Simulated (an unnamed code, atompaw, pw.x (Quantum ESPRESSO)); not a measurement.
# Equation-of-state test of one PAW (atompaw) potential (platinum (Pt))

atompaw 4.2.0.5 input, output lines left out:

```
Pt 78
LDA-PW scalarrelativistic loggrid 2001 logderivrange -10 5 376
6 6 5 4 0 0
6 0 1
6 1 0
5 2 9
0 0 0
c
c
c
c
v
v
c
c
c
v
v
c
c
v
c
2
2.30 2.30 1.75 2.25
n
n
y
-0.1
n
custom polynom gramschmidtortho sinc
bessel
1.80
2.30
1.95
2.00
2.30
2.30
```

Atomic tests: cutoffs needed: 35 Ry and 50 Ry (the cutoffs (Ry, on a coarse ladder) from which the occupation-weighted sum of valence levels, in a spherical-Bessel basis at the reference potential, stays within 10 and 1 mRy of its value at 400 Ry); ghost test: no extra level below or beside the all-electron valence levels (s, p, d, f tested) (spherical-Bessel basis up to 400 Ry, 20 bohr box); lowest eigenvalue of the overlap operator: 0.53 (s channel).

Crystal test: bcc Pt in pw.x 7.5, no spin, 15³ k-points, Fermi–Dirac smearing 0.01 Ry, cutoffs 60/600 Ry. The reference is all-electron LAPW (unnamed code) with the same functional, mesh and smearing; V0 and B0 come from Birch–Murnaghan fits to the pressures at five volumes. Errors are pseudo minus all-electron; Δ is the rms difference of the E(V) curves that follow from these fits, minima aligned, over ±6 % about the mean V0. Mesh and smearing are coarse, so the numbers serve the comparison and aren't converged zero-temperature values; the lattice is a test structure that the element need not adopt.

All-electron: a0 = 3.102 Å (V0 = 14.93 Å³/atom), B0 = 293.0 GPa.

Task: How far does the potential miss the all-electron equation of state?

Result: mean pressure error (GPa): +1.07; a0 (Å): 3.106; a0 error (%): +0.12; B0 error (%): +0.1; Δ (meV/atom): 3.6.

```json
{"V (Å³/atom)": "14.265", "P all-electron (GPa)": "15.08", "P pseudo (GPa)": "16.49"}
{"V (Å³/atom)": "14.641", "P all-electron (GPa)": "6.06", "P pseudo (GPa)": "7.27"}
{"V (Å³/atom)": "15.016", "P all-electron (GPa)": "-1.65", "P pseudo (GPa)": "-0.59"}
{"V (Å³/atom)": "15.391", "P all-electron (GPa)": "-8.22", "P pseudo (GPa)": "-7.30"}
{"V (Å³/atom)": "15.767", "P all-electron (GPa)": "-13.80", "P pseudo (GPa)": "-13.02"}
```

Task: At the middle volume, how do free energy and pressure move when the wave cutoff is lowered (ecutrho held at 600 Ry)?

Result:

| cutoff (Ry) | shift of F (meV/atom) | shift of P (GPa) |
| --- | --- | --- |
| 27 | +279.7 | -8.32 |
| 36 | +35.6 | -1.70 |
| 48 | +11.8 | -0.27 |

Input at the middle volume:

```
&control
  calculation='scf', prefix='x', pseudo_dir='./', outdir='./tmp', tstress=.true., disk_io='none'
/
&system
  ibrav=0, nat=1, ntyp=1, ecutwfc=60, ecutrho=600, nbnd=17,
  occupations='smearing', smearing='fd', degauss=0.01
/
&electrons
  conv_thr=1e-09, mixing_beta=0.4, electron_maxstep=70
/
ATOMIC_SPECIES
Pt 1.0 Pt.UPF
CELL_PARAMETERS angstrom
  -1.55416845 1.55416845 1.55416845
  1.55416845 -1.55416845 1.55416845
  1.55416845 1.55416845 -1.55416845
ATOMIC_POSITIONS crystal
Pt 0.0000 0.0000 0.0000
K_POINTS automatic
15 15 15 0 0 0
```

```bash
pw.x < Pt.scf.in > Pt.scf.out
```

Lines of the output:

```
Message from routine setup:
     using ibrav=0 with symmetry is DISCOURAGED, use correct ibrav instead
     lattice parameter (alat)  =       5.0870  a.u.
     unit-cell volume          =     101.3330 (a.u.)^3
     number of electrons       =        18.00
     number of Kohn-Sham states=           17
     kinetic-energy cutoff     =      60.0000  Ry
     charge density cutoff     =     600.0000  Ry
     scf convergence threshold =      1.0E-09
     Exchange-correlation= SLA PW NOGX NOGC
     number of k points=   120  Fermi-Dirac smearing, width (Ry)=  0.0100
     iteration #  1     ecut=    60.00 Ry     beta= 0.40
     total energy              =    -896.36532063 Ry
     estimated scf accuracy    <       0.06329406 Ry
     iteration #  2     ecut=    60.00 Ry     beta= 0.40
     total energy              =    -896.36944012 Ry
     estimated scf accuracy    <       0.00307908 Ry
     iteration #  3     ecut=    60.00 Ry     beta= 0.40
     total energy              =    -896.36896445 Ry
     estimated scf accuracy    <       0.00025630 Ry
     iteration #  4     ecut=    60.00 Ry     beta= 0.40
     total energy              =    -896.36904401 Ry
     estimated scf accuracy    <       0.00000662 Ry
     iteration #  5     ecut=    60.00 Ry     beta= 0.40
     total energy              =    -896.36904659 Ry
     estimated scf accuracy    <       0.00000068 Ry
     iteration #  6     ecut=    60.00 Ry     beta= 0.40
     total energy              =    -896.36904692 Ry
     estimated scf accuracy    <          8.6E-09 Ry
     iteration #  7     ecut=    60.00 Ry     beta= 0.40
     total energy              =    -896.36904690 Ry
     estimated scf accuracy    <       0.00000002 Ry
     iteration #  8     ecut=    60.00 Ry     beta= 0.40
     the Fermi energy is    23.8686 ev
!    total energy              =    -896.36904691 Ry
     estimated scf accuracy    <          5.4E-11 Ry
     smearing contrib. (-TS)   =      -0.00402043 Ry
     The total energy is F=E-TS. E is the sum of the following terms:
     one-electron contribution =     -46.73132917 Ry
     hartree contribution      =      34.73798932 Ry
     xc contribution           =     -22.42223332 Ry
     ewald contribution        =    -200.73725205 Ry
     one-center paw contrib.   =    -661.21220126 Ry
     convergence has been achieved in   8 iterations
          total   stress  (Ry/bohr**3)                   (kbar)     P=       -5.94
     Message from routine punch:
     Nothing written, as per user request (disk_io='none')
```

The run at the middle volume (120 k-points, 8 iterations) took about 11 s on one core of a shared host (AMD EPYC 9R45 96-Core Processor, 96 threads, 376 GiB, load 59).
